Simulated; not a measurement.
A trial form of Cd4O3

Computed with an electronic-structure code, DFT PBE, scalar-relativistic, plane waves, PAW. Cutoff 420 eV, Gaussian smearing, Γ-centred meshes. Cell and atoms relax first on a coarse mesh, the cell is then made exact in the group found at 0.06 to 0.08 Å, and last on a converged mesh; the steps can't lower the symmetry of their start. No spin polarisation.

The guess for Cd4O3 was proposed by analogy with related compounds (R-3m, No. 166). Its size is a guess.

```cif
data_structure
_symmetry_space_group_name_H-M 'R-3m:H'
_symmetry_Int_Tables_number 166
_cell_length_a 3.4000
_cell_length_b 3.4000
_cell_length_c 34.0000
_cell_angle_alpha 90.000
_cell_angle_beta 90.000
_cell_angle_gamma 120.000
_cell_volume 340.38
loop_
_atom_site_label
_atom_site_type_symbol
_atom_site_symmetry_multiplicity
_atom_site_Wyckoff_symbol
_atom_site_fract_x
_atom_site_fract_y
_atom_site_fract_z
_atom_site_occupancy
Cd1 Cd 6 c 0.00000 0.00000 0.87900 1
Cd2 Cd 6 c 0.66667 0.33333 0.70633 1
O1 O 6 c 0.33333 0.66667 0.91967 1
O2 O 3 a 0.00000 0.00000 0.00000 1
```

The zero of energy is the elements' standard structures at the same level (O₂ as a molecule); no fitted shifts are applied.

Question: Describe the relaxed structure.

Answer: The symmetry stays R-3m (No. 166). The volume per atom shrinks by 7.2 %, from 16.2 to 15.0 Å³. The shortest distance stays 2.38 Å (Cd–O). Conventional cell: a = 3.364 Å, c = 32.243 Å. Cd on its first site is surrounded by 3 O at 2.39 Å; Cd on its second site is surrounded by 6 O at 2.38–2.40 Å; O on a site of symmetry 3m has 6 Cd at 2.39–2.40 Å; around O on a site of symmetry -3m lie 6 Cd at 2.38 Å.

```
CELL_PARAMETERS angstrom
1.68214 0.97118 10.74757
-1.68214 0.97118 10.74757
0.00000 -1.94236 10.74757
ATOMIC_POSITIONS crystal
Cd 0.87052 0.87052 0.87052
Cd 0.37599 0.37599 0.37599
Cd 0.62401 0.62401 0.62401
Cd 0.12948 0.12948 0.12948
O 0.24708 0.24708 0.24708
O 0.00000 0.00000 0.00000
O 0.75292 0.75292 0.75292
```

Question: How does it come out in energy, and is it a metal?

Answer: The formation energy is −0.82 eV/atom and the gap on the 12×12×12 mesh of the 7-atom cell is 0 eV (a metal).

Whether it is stable depends on the other phases of the system, which aren't compared here.

The last run used Gaussian smearing of 0.10 eV. A structure relaxed within its symmetry needn't be a true minimum.

Wall times with 7 atoms in the input, where recorded: PBE single point (2 runs), 32 s each; PBE cell relaxation (2 runs), 42 s to 4 min each. They ran on one thread of Arm Neoverse V2. Launch command: `dft run input.yaml --threads 1 --pin off --max-ram 2560MiB --backend cpu --events-out ev --progress --plain --runs-dir out`. Each time covers all that its run computed. The hosts were shared, and the program was a development build.
